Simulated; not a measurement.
All cells: G0W0@PBE, full frequency by contour deformation, all-electron datasets in plane waves (scalar-relativistic, Gaussian nuclei); response cutoff 200 eV, empty bands to 200 eV, primitive cells on a 4×4×4 mesh, no spin-orbit coupling. Band edges are those of the mesh. The mesh is coarse, the sums aren't at the basis limit and many cells are compressed or hypothetical, so the values aren't those of the ambient crystals.

Question: Which cell has the G0W0 gap between the Kohn-Sham band edges equal to 5.13 eV?
A.
```cif
data_structure
_symmetry_space_group_name_H-M 'P 1'
_symmetry_Int_Tables_number 1
_cell_length_a 3.6487
_cell_length_b 3.6487
_cell_length_c 3.6487
_cell_angle_alpha 60.000
_cell_angle_beta 60.000
_cell_angle_gamma 60.000
_cell_volume 34.35
loop_
_atom_site_label
_atom_site_type_symbol
_atom_site_fract_x
_atom_site_fract_y
_atom_site_fract_z
_atom_site_occupancy
Mg1 Mg 0.00000 0.00000 0.00000 1
S1 S 0.50000 0.50000 0.50000 1
```
B.
```
CELL_PARAMETERS angstrom
0.00000 2.33048 2.33048
2.33048 0.00000 2.33048
2.33048 2.33048 0.00000
ATOMIC_POSITIONS crystal
Ti 0.00000 0.00000 0.00000
O 0.25000 0.25000 0.25000
O 0.75000 0.75000 0.75000
```
C.
```cif
data_structure
_symmetry_space_group_name_H-M 'P 1'
_symmetry_Int_Tables_number 1
_cell_length_a 3.4937
_cell_length_b 3.4937
_cell_length_c 3.4937
_cell_angle_alpha 60.000
_cell_angle_beta 60.000
_cell_angle_gamma 60.000
_cell_volume 30.15
loop_
_atom_site_label
_atom_site_type_symbol
_atom_site_fract_x
_atom_site_fract_y
_atom_site_fract_z
_atom_site_occupancy
Zr1 Zr 0.00000 0.00000 0.00000 1
O1 O 0.25000 0.25000 0.25000 1
O2 O 0.75000 0.75000 0.75000 1
```
D.
```
C
1.0
     0.00000    1.78350    1.78350
     1.78350    0.00000    1.78350
     1.78350    1.78350    0.00000
C
2
Direct
  0.00000 0.00000 0.00000
  0.25000 0.25000 0.25000
```

Answer: C. The others: MgS 4.28 eV, carbon 5.86 eV, TiO2 2.48 eV.

Model cells at fixed atoms, which needn't be the relaxed known crystals.
